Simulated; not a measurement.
Level of theory: DFT PBE, scalar-relativistic, plane waves, PAW. Cutoff 420 eV, Γ-centred meshes of about 0.25 Å⁻¹ or finer for metals and 0.3 Å⁻¹ for insulators (2π included), Gaussian smearing. These runs have no spin polarisation.

A search over trial structures of InNiSnSe gave this relaxed cell.

```
In Ni Sn Se
1.0
     4.26397    0.00000    0.00000
     0.00000    4.26397    0.00000
     0.00000    0.00000    9.61160
In Ni Sn Se
2 2 2 2
Cartesian
  0.0000 2.1320 6.8992
  2.1320 0.0000 2.7124
  2.1320 2.1320 4.8058
  0.0000 0.0000 4.8058
  0.0000 0.0000 0.0000
  2.1320 2.1320 0.0000
  2.1320 0.0000 6.1148
  0.0000 2.1320 3.4968
```

Wave vectors count in units of this cell's reciprocal vectors.

Q: Is it a true minimum?

A: No. The phonons at Γ go imaginary, to 74i cm⁻¹ at q = (0.00, 0.00, 0.00). (Phonon run: 8×8×4 k mesh, Gaussian smearing of 0.10 eV.) With atoms moved at random and symmetry off, it falls by 70 meV/atom into P2_1/m (No. 11). Conventional cell: a = 4.589 Å, b = 4.052 Å, c = 9.588 Å, β = 91.0°. Around In lie 1 Ni at 2.70 Å, 2 Ni at 2.87 Å and 1 Sn at 3.07 Å; Ni has 4 Se at 2.47–2.59 Å, 2 Ni at 2.60 Å, 1 In at 2.70 Å and 2 In at 2.87 Å; Sn has 1 In at 3.07 Å, 4 Sn at 3.13–3.14 Å and 1 Se at 3.26 Å; Se has 4 Ni at 2.47–2.59 Å, 5 In at 3.14–3.33 Å and 1 Sn at 3.26 Å.

```cif
data_structure
_symmetry_space_group_name_H-M 'P2_1/m'
_symmetry_Int_Tables_number 11
_cell_length_a 4.5889
_cell_length_b 4.0516
_cell_length_c 9.5883
_cell_angle_alpha 90.000
_cell_angle_beta 90.955
_cell_angle_gamma 90.000
_cell_volume 178.25
loop_
_atom_site_label
_atom_site_type_symbol
_atom_site_symmetry_multiplicity
_atom_site_Wyckoff_symbol
_atom_site_fract_x
_atom_site_fract_y
_atom_site_fract_z
_atom_site_occupancy
In1 In 2 e 0.80074 0.25000 0.28414 1
Ni1 Ni 2 e 0.17761 0.25000 0.50401 1
Sn1 Sn 2 e 0.74779 0.25000 0.96466 1
Se1 Se 2 e 0.31460 0.75000 0.37406 1
```

Spin polarisation was left out, though Ni can carry moments; a magnetic state may lie lower. No Hubbard U is applied to the 3d shell of Ni. Phonons of metals hang on the k mesh and the smearing.

Wall time of the runs, where recorded: PBE cell relaxation (2 runs, 8 atoms), 5.5 to 12 min each on 1 to 4 threads; PBE phonon run, 16 min on 3 threads. They ran on Intel Xeon at 2.5 GHz (Skylake/Cascade Lake). Launch command of the longest: `dft run input.yaml --threads 3 --pin off --max-ram 7680MiB --backend cpu --events-out ev --progress --plain --runs-dir out`. Each time covers all that its run computed. The hosts were shared, and the program was a development build.
